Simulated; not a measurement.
The calculation used DFT PBE, scalar-relativistic, plane waves, PAW. Settings: cutoff 420 eV, Γ-centred meshes spaced at most about 0.3 Å⁻¹, and about 0.25 Å⁻¹ or finer for metals (2π included), Gaussian smearing. No spin polarisation.

Each guess is relaxed in cell and atoms at zero pressure, on a coarse mesh first where it starts far from rest and then on a converged one. The steps can't lower the symmetry of the start, but it can rise. Energies are static (0 K, no zero-point motion).

Two unrelaxed guesses for Hf2TaO3:

A.

```
CELL_PARAMETERS angstrom
2.27868 1.31560 4.04814
-2.27868 1.31560 4.04814
0.00000 -2.63119 4.04814
ATOMIC_POSITIONS crystal
Hf 0.87858 0.87858 0.87858
Hf 0.12142 0.12142 0.12142
Ta 0.50000 0.50000 0.50000
O 0.50000 0.00000 0.50000
O 0.50000 0.50000 0.00000
O 0.00000 0.50000 0.50000
```

B.

```
CELL_PARAMETERS angstrom
2.58301 1.49130 3.84878
-2.58301 1.49130 3.84878
0.00000 -2.98261 3.84878
ATOMIC_POSITIONS crystal
Hf 0.62699 0.62699 0.62699
Hf 0.37301 0.37301 0.37301
Ta 0.00000 0.00000 0.00000
O 0.00000 0.50000 0.00000
O 0.50000 0.00000 0.00000
O 0.00000 0.00000 0.50000
```

Question: Which guess leads to the lower structure, and by how much?

Answer: Both fall into one structure. A: R-3m at 12.1 Å³/atom → R-3m at 15.5 Å³/atom; B: R-3m at 14.8 Å³/atom → R-3m at 15.5 Å³/atom. Conventional cell: a = 5.287 Å, c = 11.530 Å. Around Hf lie 3 O at 2.04 Å, 4 Ta at 3.11–3.27 Å and 3 Hf at 3.26 Å; Ta has 6 O at 2.45 Å and 8 Hf at 3.11–3.27 Å; around O lie 2 Hf at 2.04 Å, 2 Ta at 2.45 Å and 4 O at 2.64 Å.

```
Hf Ta O
1.0
     2.64328    1.52610    3.84347
    -2.64328    1.52610    3.84347
     0.00000   -3.05220    3.84347
Hf Ta O
2 1 3
Direct
  0.78374 0.78374 0.78374
  0.21626 0.21626 0.21626
  0.50000 0.50000 0.50000
  0.50000 0.00000 0.50000
  0.50000 0.50000 0.00000
  0.00000 0.50000 0.50000
```

Ends held by symmetry can be saddle points. This end isn't the lowest form computed: that has space group P4mm (No. 99) and lies 0.51 eV/atom below it. Spin–orbit coupling, which can matter for Hf and Ta, is left out. An odd number of electrons in the primitive cell allows no gap without spin; a larger cell or a magnetic state could open one. The cell is a metal run without spin; a magnetic state may lie lower. Some candidate types were left out of the draw beforehand, so a known form may be missing.
